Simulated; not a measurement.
Computed with an electronic-structure code, DFT PBE, scalar-relativistic, plane waves, PAW. All cells share a 420 eV cutoff and Γ-centred k meshes spaced about 0.3 Å⁻¹ or finer (0.25 for metals, 2π included). No spin polarisation.

Temperature and zero-point effects are left out.

Two relaxed structures of NiMoIrPdW:

A.

```cif
data_structure
_symmetry_space_group_name_H-M 'I4mm'
_symmetry_Int_Tables_number 107
_cell_length_a 2.7401
_cell_length_b 2.7401
_cell_length_c 19.4329
_cell_angle_alpha 90.000
_cell_angle_beta 90.000
_cell_angle_gamma 90.000
_cell_volume 145.90
loop_
_atom_site_label
_atom_site_type_symbol
_atom_site_symmetry_multiplicity
_atom_site_Wyckoff_symbol
_atom_site_fract_x
_atom_site_fract_y
_atom_site_fract_z
_atom_site_occupancy
Ni1 Ni 2 a 0.00000 0.00000 0.19862 1
Mo1 Mo 2 a 0.50000 0.50000 0.10922 1
Pd1 Pd 2 a 0.50000 0.50000 0.29309 1
Ir1 Ir 2 a 0.00000 0.00000 0.39944 1
W1 W 2 a 0.50000 0.50000 0.49565 1
```

B.

```cif
data_structure
_symmetry_space_group_name_H-M 'P3m1'
_symmetry_Int_Tables_number 156
_cell_length_a 2.7661
_cell_length_b 2.7661
_cell_length_c 11.0228
_cell_angle_alpha 90.000
_cell_angle_beta 90.000
_cell_angle_gamma 120.000
_cell_volume 73.04
loop_
_atom_site_label
_atom_site_type_symbol
_atom_site_symmetry_multiplicity
_atom_site_Wyckoff_symbol
_atom_site_fract_x
_atom_site_fract_y
_atom_site_fract_z
_atom_site_occupancy
Ni1 Ni 1 b 0.33333 0.66667 0.59711 1
Mo1 Mo 1 a 0.00000 0.00000 0.41074 1
Pd1 Pd 1 c 0.66667 0.33333 0.79520 1
Ir1 Ir 1 c 0.66667 0.33333 0.19961 1
W1 W 1 b 0.33333 0.66667 0.99735 1
```

Question: Which is lower in energy, and by how much?

Answer: A is lower, by 27 meV/atom. A has space group I4mm (No. 107), 14.6 Å³/atom and no gap on its mesh; B has space group P3m1 (No. 156), 14.6 Å³/atom and no gap. Counting all near atoms (those within 1.25 times the shortest distance at each site), A and B both have Ni 12, Mo 12, Pd 12, Ir 12, W 12. Both come from trial cells of a structure search.

The k mesh leaves some 4 meV/atom of noise in the energy of each metallic cell. Spin–orbit coupling, which can matter for Ir and W, is left out. Trial moments fell under 0.15 μB along the way in I4mm and P3m1; another start might hold them. With atoms moved at random, A and B came back.

Wall-clock times, where recorded: PBE single point (2 runs, 5 atoms), 8 to 29 s each on 5 threads; PBE cell relaxation (2 runs, 5 atoms), 30 to 60 s each on 5 threads; PBE phonon run, 20 min on 12 threads. They ran on Arm Neoverse V2. Launch command of the longest: `dft run input.yaml --threads 12 --pin off --max-ram 43008MiB --backend cpu --events-out ev --progress --plain --runs-dir out`. Each time covers all that its run computed. The hosts were shared with other jobs. The program was a development build.
